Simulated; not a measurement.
These are results of an electronic-structure code, DFT PBE, scalar-relativistic, plane waves, PAW, not measurements. The screen uses 420 eV, coarse Γ-centred meshes (up to 0.6 Å⁻¹ on the start cell), Gaussian smearing of 0.2 eV, tolerances of 0.08 eV/Å and 0.8 GPa and 16 steps at most, with the symmetry of each start kept. Magnetic atoms start with parallel moments. Energies are free energies per atom, good to about 0.1 eV/atom between metallic cells, end volumes are rough, and groups of ends are read at 0.1 Å.

Two unrelaxed guesses for Gd3O5:

A.

```xyz
8
Lattice="-3.2854 3.2854 3.6171 3.2854 -3.2854 3.6171 3.2854 3.2854 -3.6171" Properties=species:S:1:pos:R:3 pbc="T T T"
Gd    0.0000    3.2854    0.0000
Gd    3.2854    0.0000    0.0000
Gd    0.0000    0.0000    3.6171
O     1.6427    1.6427    1.8085
O     1.6427    1.6427   -1.8085
O    -1.6427    1.6427    1.8085
O     1.6427   -1.6427    1.8085
O     0.0000    0.0000    0.0000
```

B.

```xyz
8
Lattice="-3.1381 3.1381 3.1381 3.1381 -3.1381 3.1381 3.1381 3.1381 -3.1381" Properties=species:S:1:pos:R:3 pbc="T T T"
Gd    3.1381    0.0000    0.0000
Gd    0.0000    0.0000    3.1381
Gd    0.0000    3.1381    0.0000
O     0.0000    0.0000    0.0000
O     1.5690    1.5690   -1.5690
O     1.5690   -1.5690    1.5690
O    -1.5690    1.5690    1.5690
O     1.5690    1.5690    1.5690
```

Task: Does the order of the two change on relaxation?

Result: As given, B is lower by 0.60 eV/atom. Relaxed, both fall into the same structure. A goes from I4/mmm at 19.5 Å³/atom to Im-3m at 12.4 Å³/atom and gains 0.83 eV/atom. B goes from Im-3m at 15.5 Å³/atom to Im-3m at 12.4 Å³/atom and gains 0.23 eV/atom. The closest pair in A goes from Gd–O and O–O at 2.94 Å to Gd–O and O–O at 2.52 Å. The closest pair in B goes from Gd–O and O–O at 2.72 Å to Gd–O and O–O at 2.52 Å. At the end, in A: around Gd lie 8 O at 2.52 Å, 2 O at 2.91 Å and 4 Gd at 2.91 Å; O on a site of symmetry -3m has 2 O at 2.52 Å, 6 Gd at 2.52 Å and 6 O at 2.91 Å; around O on a site of symmetry m-3m lie 8 O at 2.52 Å and 6 Gd at 2.91 Å. The lowest end among all the guesses of this search lies 0.91 eV/atom under the better of the two.

The 4f shell of Gd is treated without a Hubbard U, which places its levels poorly. Other magnetic orders may lie lower.

Run times: of two of the runs behind this (PBE cell relaxation; inputs of 8 atoms), the shorter took 75 s of wall time and the longer 3.1 min, on one thread of Intel Xeon Platinum 8259CL (Skylake/Cascade Lake). Launch command: `dft run input.yaml --threads 1 --pin off --max-ram 2560MiB --backend cpu --events-out ev --progress --plain --runs-dir out`. The hosts were shared, so the times are rough. The program was a development build.
